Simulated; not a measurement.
Be₂Si: competing structures

Theory: DFT PBE, scalar-relativistic, plane waves, PAW. Settings: cutoff 420 eV, Γ-centred meshes spaced at most about 0.3 Å⁻¹, and about 0.25 Å⁻¹ or finer for metals (2π included), Gaussian smearing. No spin polarisation.

The zero of energy is the elements' standard structures at the same level; no fitted shifts are applied.

All energies are static (0 K, no zero-point motion). The comparison covers the computed candidates alone. The k mesh leaves some 4 meV/atom of noise in the energy of each metallic cell. The zero gap of C2/m, Fm-3m may come from the functional, which often closes small gaps.

Invented guesses were relaxed alike, and ends that match in structure were merged. ΔE counts from the first row. Coordination counts Si atoms around Be (those within 1.25 times the shortest such distance or 1.15 times the sum of covalent radii; the shortest distance is added where it is long for a bond). The ends were matched against large subsets of the Crystallography Open Database and the Materials Project, so a missing match doesn't prove that a structure is unreported.

| # | reached from | type and space group | atoms | Å³/atom | coordination | ΔE (meV/atom) | gap on mesh (eV) | in databases |
| --- | --- | --- | --- | --- | --- | --- | --- | --- |
| 1 | a relaxed cell, shaken at random and relaxed again | C2/m (No. 12) | 6 | 12.2 | Be 4 | 0 | 0.00 | no match |
| 2 | marcasite type (Pnnm), changed on relaxing | anti-fluorite, Fm-3m (No. 225) | 3 | 12.3 | Be 4 | 6 | 0.00 | matches a Materials Project cell |
| 3 | ThSi2 type (I4_1/amd) | ThSi2, I4_1/amd (No. 141) | 6 | 11.2 | Be 6 from 2.5 Å | 418 | 0.00 | no match |
| 4 | random cell | P4/mmm (No. 123) | 3 | 12.9 | Be 1 | 610 | 0.00 | no match |

The first two are tied within the noise. The first: Space group C2/m (No. 12), monoclinic, a = 6.501 Å, b = 3.785 Å, c = 6.332 Å, β = 110.6°. Around Be on its first site lie 4 Si at 2.29–2.32 Å, 1 Be at 2.31 Å, 3 Be at 2.56–2.63 Å and 2 Be at 2.90 Å; Be on its second site has 4 Si at 2.28–2.32 Å and 5 Be at 2.46–2.63 Å; Si is surrounded by 8 Be at 2.28–2.32 Å. Its energy over the elements is +0.23 eV/atom. The separate elements lie lower, so it is unstable against them. An observed structure of this formula, if there is one, may be missing.

```cif
data_structure
_symmetry_space_group_name_H-M 'C2/m'
_symmetry_Int_Tables_number 12
_cell_length_a 6.5012
_cell_length_b 3.7847
_cell_length_c 6.3319
_cell_angle_alpha 90.000
_cell_angle_beta 110.564
_cell_angle_gamma 90.000
_cell_volume 145.87
loop_
_atom_site_label
_atom_site_type_symbol
_atom_site_symmetry_multiplicity
_atom_site_Wyckoff_symbol
_atom_site_fract_x
_atom_site_fract_y
_atom_site_fract_z
_atom_site_occupancy
Be1 Be 4 i 0.58622 0.00000 0.36838 1
Be2 Be 4 i 0.67015 0.50000 0.87293 1
Si1 Si 4 i 0.71024 0.50000 0.24930 1
```

The second: Space group Fm-3m (No. 225), cubic, a = 5.284 Å. Be has 4 Si at 2.29 Å and 6 Be at 2.64 Å; around Si lie 8 Be at 2.29 Å. Counting Si atoms around Be, the first and the second both have Be 4. The first is the arrangement of the second in a distorted form. Cells relaxed within their symmetry can be saddle points.

```
Be Si
1.0
     0.00000    2.64188    2.64188
     2.64188    0.00000    2.64188
     2.64188    2.64188    0.00000
Be Si
2 1
Direct
  0.75000 0.75000 0.75000
  0.25000 0.25000 0.25000
  0.00000 0.00000 0.00000
```
